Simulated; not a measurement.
# GaF (P4/mmm) in the unnamed code: convergence with wavefunction cutoff

Aim: find how far wavefunction cutoff must go before the results for GaF settle, at HSE06. This setting moves, with any that are tied to it; all else stays.

All numbers are computed with the unnamed code; they aren't measurements. Logs are shortened: lines on timing, memory, paths and dates and some standing lists are left out, and cuts for length are marked.

## (1) Starting point

It takes space group P4/mmm (No. 123, tetragonal). Conventional cell: a = 2.888 Å, b = 2.888 Å, c = 3.916 Å, α = 90.00°, β = 90.00°, γ = 90.00°. Ga (site symmetry 4/mmm) has 8 F at 2.83 Å and 4 Ga at 2.89 Å as nearest neighbours. F (site symmetry 4/mmm) has 8 Ga at 2.83 Å and 4 F at 2.89 Å as nearest neighbours.

The cell was built by a generator and needn't be a form met in nature.

## (2) With wavefunction cutoff 400 eV

input.yaml

```yaml
crystal:
  lattice:
    - [2.8876551, 0.0, 0.0]
    - [0.0, 2.8876551, 0.0]
    - [0.0, 0.0, 3.9161309]
  atoms:
    - { symbol: Ga, position: [0.0, 0.0, 0.0] }
    - { symbol: F, position: [0.5, 0.5, 0.5] }
hamiltonian:
  xc: hse06
  pseudopotentials: { kind: nc }
kpoints:
  mp_grid: { grid: [5, 5, 4] }
scf:
  occupations: { method: cold, width: 0.05 }
output:
  forces: true
  stress: true
  eigenvalues: true
basis:
  ecutwfc: "400 eV"
```

Potentials or basis: unnamed-code NC.

Run with:

```console
> dft run input.yaml --threads 2 --pin off --max-ram 5632MiB --backend cpu --events-out ev --progress --plain --runs-dir out
```

Run time: 3.6 s. Hardware: 2 threads of Arm Neoverse V2, shared host; peak memory 0.35 GiB.

Results:

```yaml
Free_energy: -2521.5544 eV
Pressure: -17.6 GPa
Band_gap_on_the_k_mesh: 2.27 eV, indirect (least direct gap 2.66 eV)
```

## (3) With wavefunction cutoff 500 eV

input.yaml: that of step 2 with these lines changed.

```diff
@@ -20,2 +20,2 @@
 basis:
-  ecutwfc: "400 eV"
+  ecutwfc: "500 eV"
```

Potentials or basis: unnamed-code NC.

Run with:

```console
> dft run input.yaml --threads 2 --pin off --max-ram 5632MiB --backend cpu --events-out ev --progress --plain --runs-dir out
```

Run time: 5.6 s. Hardware: 2 threads of Arm Neoverse V2, shared host; peak memory 0.41 GiB.

Results:

- Free energy: -2604.0632 eV
- Pressure: -21.1 GPa
- Band gap on the k mesh: 2.21 eV, indirect (least direct gap 3.16 eV)

## (4) With wavefunction cutoff 600 eV

input.yaml: that of step 3 with these lines changed.

```diff
@@ -20,2 +20,2 @@
 basis:
-  ecutwfc: "500 eV"
+  ecutwfc: "600 eV"
```

Run with:

```console
> dft run input.yaml --threads 2 --pin off --max-ram 5632MiB --backend cpu --events-out ev --progress --plain --runs-dir out
```

It took 8.1 s on 2 threads of Arm Neoverse V2, shared host; peak memory 0.53 GiB.

What came out:

* Free energy: -2646.0003 eV
* Pressure: -9.8 GPa
* Band gap on the k mesh: 2.05 eV, indirect (least direct gap 3.49 eV)

## (5) With wavefunction cutoff 700 eV

input.yaml: that of step 4 with these lines changed.

```diff
@@ -20,2 +20,2 @@
 basis:
-  ecutwfc: "600 eV"
+  ecutwfc: "700 eV"
```

Run with:

```console
> dft run input.yaml --threads 2 --pin off --max-ram 5632MiB --backend cpu --events-out ev --progress --plain --runs-dir out
```

It took 11 s on 2 threads of Arm Neoverse V2, shared host; peak memory 0.65 GiB.

What came out:

```
Free energy            : -2663.0694 eV
Pressure               : -9.1 GPa
Band gap on the k mesh : 2.01 eV, indirect (least direct gap 3.52 eV)
```

## (6) With wavefunction cutoff 850 eV

input.yaml: that of step 5 with these lines changed.

```diff
@@ -20,2 +20,2 @@
 basis:
-  ecutwfc: "700 eV"
+  ecutwfc: "850 eV"
```

Potentials or basis: unnamed-code NC.

Run with:

```console
> dft run input.yaml --threads 2 --pin off --max-ram 5632MiB --backend cpu --events-out ev --progress --plain --runs-dir out
```

It took 18 s on 2 threads of Arm Neoverse V2, shared host; peak memory 0.9 GiB.

It converged, with:

- Free energy: -2670.0401 eV
- Pressure: -5.8 GPa
- Band gap on the k mesh: 2.01 eV, indirect (least direct gap 3.53 eV)

## (7) With wavefunction cutoff 1000 eV

input.yaml: that of step 6 with these lines changed.

```diff
@@ -20,2 +20,2 @@
 basis:
-  ecutwfc: "850 eV"
+  ecutwfc: "1000 eV"
```

Run with:

```console
> dft run input.yaml --threads 2 --pin off --max-ram 5632MiB --backend cpu --events-out ev --progress --plain --runs-dir out
```

Run time: 24 s. Hardware: 2 threads of Arm Neoverse V2, shared host; peak memory 1.2 GiB.

The run converged. Its results:

* Free energy: -2671.0670 eV
* Pressure: -5.8 GPa
* Band gap on the k mesh: 2.01 eV, indirect (least direct gap 3.53 eV)

## (8) With wavefunction cutoff 1200 eV

input.yaml: that of step 7 with these lines changed.

```diff
@@ -20,2 +20,2 @@
 basis:
-  ecutwfc: "1000 eV"
+  ecutwfc: "1200 eV"
```

Run with:

```console
> dft run input.yaml --threads 2 --pin off --max-ram 5632MiB --backend cpu --events-out ev --progress --plain --runs-dir out
```

It took 30 s on 2 threads of Arm Neoverse V2, shared host; peak memory 1.8 GiB.

Results (log left out):

- Free energy: -2671.1916 eV
- Pressure: -5.8 GPa
- Band gap on the k mesh: 2.01 eV, indirect (least direct gap 3.53 eV)

## (9) With wavefunction cutoff 1400 eV

input.yaml: that of step 8 with these lines changed.

```diff
@@ -20,2 +20,2 @@
 basis:
-  ecutwfc: "1200 eV"
+  ecutwfc: "1400 eV"
```

Potentials or basis: unnamed-code NC.

Run with:

```console
> dft run input.yaml --threads 2 --pin off --max-ram 5632MiB --backend cpu --events-out ev --progress --plain --runs-dir out
```

Wall time 47 s (2 threads of Arm Neoverse V2, shared host); peak memory 2.6 GiB.

It converged, with:

* Free energy: -2671.1935 eV
* Pressure: -5.8 GPa
* Band gap on the k mesh: 2.01 eV, indirect (least direct gap 3.53 eV)

## (10) With wavefunction cutoff 1700 eV

input.yaml: that of step 9 with these lines changed.

```diff
@@ -20,2 +20,2 @@
 basis:
-  ecutwfc: "1400 eV"
+  ecutwfc: "1700 eV"
```

Potentials or basis: unnamed-code NC.

Run with:

```console
> dft run input.yaml --threads 2 --pin off --max-ram 5632MiB --backend cpu --events-out ev --progress --plain --runs-dir out
```

The log of the run:

```text
Warning: output.stress: scf.convergence.dr2_threshold = 1e-7 eV (the SCF's general default) is looser than the 2e-10 eV advised for a printed stress (1e-10 eV for each atom of the cell: 2). What an SCF threshold leaves in a stress goes as its square root, and in the free energy as the threshold itself, and one threshold admits the most on a small cell: of the crystals measured, under no hybrid functional and no lock of the moments, on runs that ended without the residual-converged pass, on stresses that held no estimate of that error, the worst erred by over 100 MPa in a component at 1e-7 eV an atom and by under 5 at 1e-10. Set scf.convergence.dr2_threshold to 2e-10 eV or tighter. The threshold is an SCF's pass mark: one that does not reach it within its budget of iterations ends unconverged, or closes short of it on a stop that the run arms, and scf.convergence.dr2_threshold's page says what that costs each kind of run
Warning: output.stress: scf.exx.energy_threshold = 1e-6 eV is looser than the 2e-8 eV advised for a stress under a hybrid functional (1e-8 eV for each atom of the cell: 2). Every SCF of the exchange loop can meet its threshold on dr2 while the loop round them stops early: no threshold on dr2 bounds what that leaves in the stress. Set scf.exx.energy_threshold to 2e-8 eV or tighter. The threshold is the loop's pass mark: a loop that does not reach it within its budget of cycles ends unconverged, and scf.exx.energy_threshold's page has the law
Warning: RAYON_NUM_THREADS=2 ignored (pool sized by the plan → 2); use --threads N
Engine: dft, aarch64-unknown-linux-gnu
Pseudopotentials: kind: nc
Pseudopotential: Ga, nc, valence charge 13, recommended cutoff 1088.45545 eV (normal), Ga.nc.paw
Pseudopotential: F, nc, valence charge 7, recommended cutoff 1320 eV (normal), F.nc.paw
Functional definition: HSE06
  parameter a = 0.25
  parameter omega = 0.11/bohr
  exchange = pbe_x - a*pbe_x_sr(omega) + a*exact_x_sr(omega)
  correlation = pbe_c
Crystal: 2 atoms, lattice volume = 32.655 Å³
Basis set: ecut = 1700 eV, 5215 PW (Γ), exchange–correlation on 80×80×108 points (8 copies of the dense FFT grid, shifted against one another)
Bands: 14, of which v1, the nominal top of the filled ones, is band 10 counted from 1 (9 counted from 0)
Symmetry: 16 space group operations
Space group: P4/mmm (ITA 123), of the structure as read, at distance tolerance 3.2e-5 Å
k-points: 18 of 100
Non-local potential: Ga, projectors of the file, l = 0: 2, l = 1: 2, l = 2: 2
Non-local potential: F, projectors of the file, l = 0: 2, l = 1: 2, l = 2: 1
Initial density: superposition of atomic densities (chi_scale 0.1, normalization cell), built separately for each of the 2 bonded fragments (scf.initial_density.interfragment_charge_transfer: auto; true builds it for the cell as a whole; a typed value also counts as a typed key of the start: scf.initial_density.chi_scale says what that changes, if anything)
Initial wavefunctions: pseudopotential atomic-orbital guess
Functional: x = pbe(κ = 0.804, μ = 0.2195149727645171), c = pbe(β = 0.06672455060314922), warm-up for x = pbe(κ = 0.804, μ = 0.2195149727645171) + 0.25 (exact − pbe) at short range (hse, ω = 0.20786987370883472 Å⁻¹), c = pbe(β = 0.06672455060314922); HSE06 as pw.x's `hse` composes it (authors' and Libxc's form: `xc: wpbeh`)
SCF iter   1: F=—  HF=-2765.508073 eV  |F-HF|=—  |Δ(HF+E_count)|=         —  Δρ=1.08e-1  dr2=4.23e0  ethr=1.00e-1  ⟨swp⟩=5.8  Hψ=745  notcnv=0
preconditioner: auto → none  [insulator: Δε(μ)=1.607 eV  Ē_g=18.143 eV  σ=0.050 eV  W_gap=1.00  n_scr=6 (ndim 8)  ℏωp=29.1 eV  f_vac=0.000  D(μ)=-0.00/eV (n_scr^D=0)]
SCF iter   2: F=—  HF=-2764.833558 eV  |F-HF|=—  |Δ(HF+E_count)|=   6.75e-1  S|Δr|=    0.00e0  Δρ=1.26e-1  dr2=3.19e0  ethr=2.12e-2  ⟨swp⟩=3.4  Hψ=658  notcnv=0  defer=3
iter 3 solved again at ethr=7.98e-4 eV; its pass at ethr=1.59e-2 eV (dr2=1.60e-1 eV) is discarded
SCF iter   3: F=—  HF=-2764.256456 eV  |F-HF|=—  |Δ(HF+E_count)|=   5.77e-1  S|Δr|=    0.00e0  Δρ=1.67e-2  dr2=1.59e-1  ethr=7.98e-4  ⟨swp⟩=2.5  Hψ=1091  notcnv=0  defer=2
SCF iter   4: F=—  HF=-2764.282167 eV  |F-HF|=—  |Δ(HF+E_count)|=   2.57e-2  S|Δr|=    0.00e0  Δρ=2.88e-2  dr2=3.10e-1  ethr=7.97e-4  ⟨swp⟩=3.7  Hψ=675  notcnv=0  defer=1
SCF iter   5: F=—  HF=-2764.234503 eV  |F-HF|=—  |Δ(HF+E_count)|=   4.77e-2  S|Δr|=    0.00e0  Δρ=1.65e-2  dr2=9.94e-2  ethr=7.97e-4  ⟨swp⟩=2.1  Hψ=505  notcnv=0
SCF iter   6: F=—  HF=-2764.214001 eV  |F-HF|=—  |Δ(HF+E_count)|=   2.05e-2  S|Δr|=    0.00e0  Δρ=5.13e-3  dr2=1.09e-2  ethr=4.97e-4  ⟨swp⟩=2.3  Hψ=512  notcnv=0  defer=1
SCF iter   7: F=-2764.211375 eV  HF=-2764.211396 eV  |F-HF|=2.06e-5  |Δ(HF+E_count)|=   2.60e-3  S|Δr|=    0.00e0  Δρ=4.31e-4  dr2=3.20e-5  ethr=5.43e-5  ⟨swp⟩=3.1  Hψ=510  notcnv=0  defer=3
SCF 1 stopped early in 7 iterations: F = -2764.211375 eV  dr2 = 3.20e-5
Initial density: handed on by an earlier stage of this run
Initial wavefunctions: those handed on with the density
Functional: x = pbe(κ = 0.804, μ = 0.2195149727645171) + 0.25 (exact − pbe) at short range (hse, ω = 0.20786987370883472 Å⁻¹), c = pbe(β = 0.06672455060314922); HSE06 as pw.x's `hse` composes it (authors' and Libxc's form: `xc: wpbeh`)
Exchange kernel: α = 0.2500, screened, ω = 0.2079 Å⁻¹, Wigner–Seitz truncation, v(0) = 1025.7632 eV·Å³, q-mesh 5×5×4, nearest image of the exchange supercell L = 14.44 Å, pair-density grid 30×30×40 (sized by the pseudopotential files, 40×40×54 at the most), exact exchange by density-matrix convolution
Frozen-core exchange: scaled_semilocal
SCF iter   1: F=—  HF=-2671.315377 eV  |F-HF|=—  |Δ(HF+E_count)|=         —  Δρ=4.64e-2  dr2=3.14e-1  ethr=1.60e-6  ⟨swp⟩=5.9  Hψ=1235  notcnv=0
preconditioner: auto → none  [insulator: Δε(μ)=1.970 eV  Ē_g=19.014 eV  σ=0.050 eV  W_gap=1.00  n_scr=6 (ndim 8)  ℏωp=29.1 eV  f_vac=0.006  D(μ)=0.00/eV (n_scr^D=0)]
SCF iter   2: F=—  HF=-2671.179462 eV  |F-HF|=—  |Δ(HF+E_count)|=   1.36e-1  S|Δr|=    0.00e0  Δρ=8.29e-3  dr2=7.85e-3  ethr=1.60e-6  ⟨swp⟩=5.0  Hψ=1068  notcnv=0
SCF iter   3: F=—  HF=-2671.194510 eV  |F-HF|=—  |Δ(HF+E_count)|=   1.50e-2  S|Δr|=    0.00e0  Δρ=4.80e-3  dr2=2.65e-3  ethr=1.60e-6  ⟨swp⟩=4.0  Hψ=719  notcnv=0
SCF iter   4: F=—  HF=-2671.193441 eV  |F-HF|=—  |Δ(HF+E_count)|=   1.07e-3  S|Δr|=    0.00e0  Δρ=1.09e-3  dr2=1.42e-4  ethr=1.60e-6  ⟨swp⟩=4.0  Hψ=673  notcnv=0
SCF iter   5: F=—  HF=-2671.193401 eV  |F-HF|=—  |Δ(HF+E_count)|=   4.04e-5  S|Δr|=    0.00e0  Δρ=5.84e-5  dr2=3.19e-5  ethr=5.55e-7  ⟨swp⟩=2.0  Hψ=447  notcnv=0
SCF iter   6: F=—  HF=-2671.193550 eV  |F-HF|=—  |Δ(HF+E_count)|=   1.49e-4  S|Δr|=    0.00e0  Δρ=3.40e-4  dr2=3.82e-5  ethr=3.33e-9  ⟨swp⟩=4.4  Hψ=891  notcnv=0
SCF iter   7: F=-2671.193540 eV  HF=-2671.193540 eV  |F-HF|=3.17e-7  |Δ(HF+E_count)|=   9.81e-6  S|Δr|=    0.00e0  Δρ=3.51e-5  dr2=2.15e-6  ethr=3.33e-9  ⟨swp⟩=4.0  Hψ=670  notcnv=0
SCF 2 stopped early in 7 iterations: F = -2671.193540 eV  dr2 = 2.15e-6
hybrid outer 1: dexx = +1.950e-2 eV, tail = 2.23e-5 eV
Exchange kernel: α = 0.2500, screened, ω = 0.2079 Å⁻¹, Wigner–Seitz truncation, v(0) = 1025.7632 eV·Å³, q-mesh 5×5×4, nearest image of the exchange supercell L = 14.44 Å, pair-density grid 30×30×40 (sized by the pseudopotential files, 40×40×54 at the most), exact exchange by density-matrix convolution
Frozen-core exchange: scaled_semilocal
SCF iter   1: F=—  HF=-2671.194507 eV  |F-HF|=—  |Δ(HF+E_count)|=         —  Δρ=2.14e-4  dr2=3.69e-6  ethr=5.57e-7  ⟨swp⟩=3.5  Hψ=608  notcnv=0
preconditioner: auto → none  [insulator: Δε(μ)=2.011 eV  Ē_g=19.456 eV  σ=0.050 eV  W_gap=1.00  n_scr=6 (ndim 8)  ℏωp=29.1 eV  f_vac=0.009  D(μ)=0.00/eV (n_scr^D=0)]
SCF iter   2: F=—  HF=-2671.194505 eV  |F-HF|=—  |Δ(HF+E_count)|=   1.61e-6  S|Δr|=    0.00e0  Δρ=4.18e-5  dr2=1.30e-7  ethr=1.57e-8  ⟨swp⟩=3.0  Hψ=522  notcnv=0
SCF iter   3: F=—  HF=-2671.194505 eV  |F-HF|=—  |Δ(HF+E_count)|=   2.31e-7  S|Δr|=    0.00e0  Δρ=1.08e-5  dr2=3.15e-8  ethr=4.23e-10  ⟨swp⟩=3.9  Hψ=618  notcnv=0  defer=2
SCF iter   4: F=-2671.194505 eV  HF=-2671.194505 eV  |F-HF|=3.17e-10  |Δ(HF+E_count)|=   6.82e-9  S|Δr|=    0.00e0  Δρ=1.59e-6  dr2=1.32e-9  ethr=1.26e-10  ⟨swp⟩=3.0  Hψ=518  notcnv=0
SCF 3 converged in 4 iterations: F = -2671.194505 eV  dr2 = 1.32e-9
  Residual-converged pass: ⟨swp⟩=3.4  Hψ=574  notcnv=0  max |occ|·‖R‖ = 2.4e-6 eV (tolerance 2.4e-6 eV)  dr2=1.30e-9  max |Δocc| = 2.5e-184
hybrid outer 2: dexx = +4.281e-7 eV, tail = 6.34e-9 eV, Δε = 1.44e-3 eV (about 2.14e-5 eV left of the loop's levels)
hybrid SCF converged: 2 outer / 11 inner (+7 warm-up), last move |dexx| = 4.28e-7 eV, tail = 6.34e-9 eV
Stability not checked: this state was not tested for a lower state beside it, because the functional holds exact exchange (a hybrid, or Hartree-Fock), whose exchange loop this test does not read (fock_operator; see scf.lower_state_search)
Free energy (F): -2671.194505 eV
Frozen-core exchange: scaled_semilocal
Harris-Foulkes:  -2671.194505 eV  (|F-HF|=3.17e-10)
Internal energy: -2671.194505 eV  (E = F + TS)
E sigma→0 (E₀):  -2671.194505 eV
Fermi energy:    5.564626 eV
Step filling:    the computed levels leave a gap of 2.0109 eV = 40.2 smearing widths at the electron count; against every level under it full and every level over it empty, smearing changes F+E_penalty+E_count by +3.35e-181 meV and its σ→0 estimate by -1.84e-176 meV
--- Per-component energies (eV) ---
  E_band       = -122.433920
  E_kinetic    = 2143.908567
  E_local      = -2330.649133  (includes V_loc(G=0)·N_el)
  E_nonlocal   = -891.322496
  E_hartree    = 752.483755
  E_xc         = -564.671904
  E_vxc        = -416.032284  (∫ρ·V_xc dr)
  E_exx        = -66.652911  (= α·E_x^exact, valence–valence)
  E_ewald      = -1714.290386
  E_smearing   = 0.000000  (= −TS)
  E_closure    = 0.000002  (closes the sum)
  Σ components = -2671.194505   (vs F -2671.194505, Δ=0.00e0)
--- Forces (eV/Å), atoms counted from 1 ---
  atom   1  Ga    -0.00000000     0.00000000     0.00000000
  atom   2  F      0.00000000    -0.00000000    -0.00000000
  max |Σ_I F_I| component: 4.93e-29 eV/Å
--- Stress (GPa, compression-positive) ---
       -0.653479      -0.000000       0.000000
       -0.000000      -0.653479      -0.000000
        0.000000      -0.000000     -16.080855
  P = ⅓ Tr σ = -5.7959 GPa (-57.959 kbar)
--- Band table (eV; the first three rows and the last of 18) ---
  k-point 0: bands = ["-18.6633", "-10.0173", "-9.8001", "-9.6336", "-9.6148", "-9.6148", "-2.0514", "0.8091", "2.4311", "2.4311", "11.7104", "15.5237", "16.3820", "16.3820"]
  k-point 1: bands = ["-18.6405", "-10.0167", "-9.7933", "-9.6335", "-9.6187", "-9.6187", "-2.8085", "2.1765", "2.4732", "2.4732", "9.4928", "16.2044", "16.2044", "18.2444"]
  k-point 2: bands = ["-18.6175", "-10.0160", "-9.7867", "-9.6334", "-9.6225", "-9.6225", "-3.3174", "2.5158", "2.5158", "3.6997", "7.5571", "16.0299", "16.0299", "19.8866"]
  k-point 17: bands = ["-18.2404", "-9.8799", "-9.7312", "-9.7263", "-9.5859", "-9.5792", "1.1615", "1.1848", "1.3152", "4.2165", "7.8856", "9.5857", "11.3431", "16.6509"]
```

It took 80 s on 2 threads of Arm Neoverse V2, shared host; peak memory 4.4 GiB.

Results:

```
Free energy            : -2671.1945 eV
Pressure               : -5.8 GPa
Band gap on the k mesh : 2.01 eV, indirect (least direct gap 3.53 eV)
```

## (11) Result

| wavefunction cutoff | energy less the tightest run, at zero smearing (meV/atom) | pressure (GPa) | gap on the mesh (eV) | SCF cycles | CPU time (s) | peak memory (GiB) |
| --- | --- | --- | --- | --- | --- | --- |
| 400 eV | 74820.03 | -17.57 | 2.274 | 21 | 6.7 | 0.35 |
| 500 eV | 33565.63 | -21.09 | 2.211 | 18 | 11 | 0.41 |
| 600 eV | 12597.08 | -9.85 | 2.052 | 19 | 16 | 0.53 |
| 700 eV | 4062.53 | -9.09 | 2.007 | 18 | 22 | 0.65 |
| 850 eV | 577.19 | -5.81 | 2.008 | 21 | 34 | 0.9 |
| 1000 eV | 63.77 | -5.78 | 2.011 | 22 | 46 | 1.2 |
| 1200 eV | 1.45 | -5.78 | 2.011 | 21 | 59 | 1.8 |
| 1400 eV | 0.50 | -5.78 | 2.011 | 18 | 92 | 2.6 |
| 1700 eV | 0.00 | -5.80 | 2.011 | 18 | 160 | 4.4 |

Against the tightest run, the energy stays within 1 meV/atom from 1400 eV on; the pressure stays within 0.1 GPa from 850 eV on; the gap on the mesh stays within 0.01 eV from 700 eV on. The tightest run that finished is the yardstick and may itself not be fully converged.

Caveats: all runs use coarse meshes; odd divisions of the mesh miss points on the zone boundary, where band edges often lie, so the gap on the mesh can be too wide; the potentials were made for another functional, which shifts forces and pressure; the thresholds are loose for stress.
